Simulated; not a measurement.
# BaO (Fm-3m): G0W0 and the choice of datasets

```yaml
crystal:
  lattice:
    - [0.00000, 2.54840, 2.54840]
    - [2.54840, 0.00000, 2.54840]
    - [2.54840, 2.54840, 0.00000]
  atoms:
    - { symbol: Ba, position: [0.00000, 0.00000, 0.00000] }
    - { symbol: O, position: [0.50000, 0.50000, 0.50000] }
```

Held fixed:

```
orbitals            : PBE
k mesh              : 4×4×4
empty bands         : 213
response cutoff     : 200 eV
frequencies         : plasmon pole, fitted at 0 and 18.26i eV
q → 0 term          : analytic weight of Carrier, Rohra and Görling
band sums           : cut at the band count
spin-orbit coupling : off
```

The gap is read direct at k = (0, -0.5, -0.5), linearised, between the Kohn-Sham band edges among the points solved. The direct gap is read between the top filled and lowest empty Kohn-Sham band at Γ. ε∞ is the electronic dielectric constant on this mesh.

```csv
"datasets, wave cutoff",KS gap (eV),G0W0 gap (eV),direct at Γ (eV),ε∞
"all-electron, 3300 eV",0.82,1.84,7.10,4.5
"hard PAW, 700 eV",0.82,1.83,7.10,4.5
"hand-made PAW, accurate, 900 eV",0.82,1.79,7.07,4.5
"hand-made PAW, 930 eV",0.83,?,?,?
"JTH PAW, 700 eV",0.73,1.66,6.79,5.0
"soft PAW (1st gen.), 420 eV",0.82,1.76,7.07,4.5
"norm-conserving, 1240 eV",0.83,1.64,6.76,4.5
```

Task: Fill in the row for hand-made PAW, 930 eV.

Result: G0W0 gap 1.79 eV, direct at Γ 7.07 eV, ε∞ 4.5.

The cell is a model at fixed atoms and needn't be the relaxed known crystal. Soft PAW datasets can miss an all-electron G0W0 gap by more than 5 %. With norm-conserving pseudopotentials the core–valence exchange is only approximate, which can shift gaps by tenths of an eV and RPA lattice constants by most of a per cent. Points k are given in fractions of the reciprocal vectors. The mesh is coarse, so these are values at the stated settings, not converged ones. Band sums or response are cut, so the gap isn't at its basis limit. The gap is read on the mesh, and the crystal's band edges can lie off it. Meshes this coarse can overestimate the dielectric constant by a tenth and more.
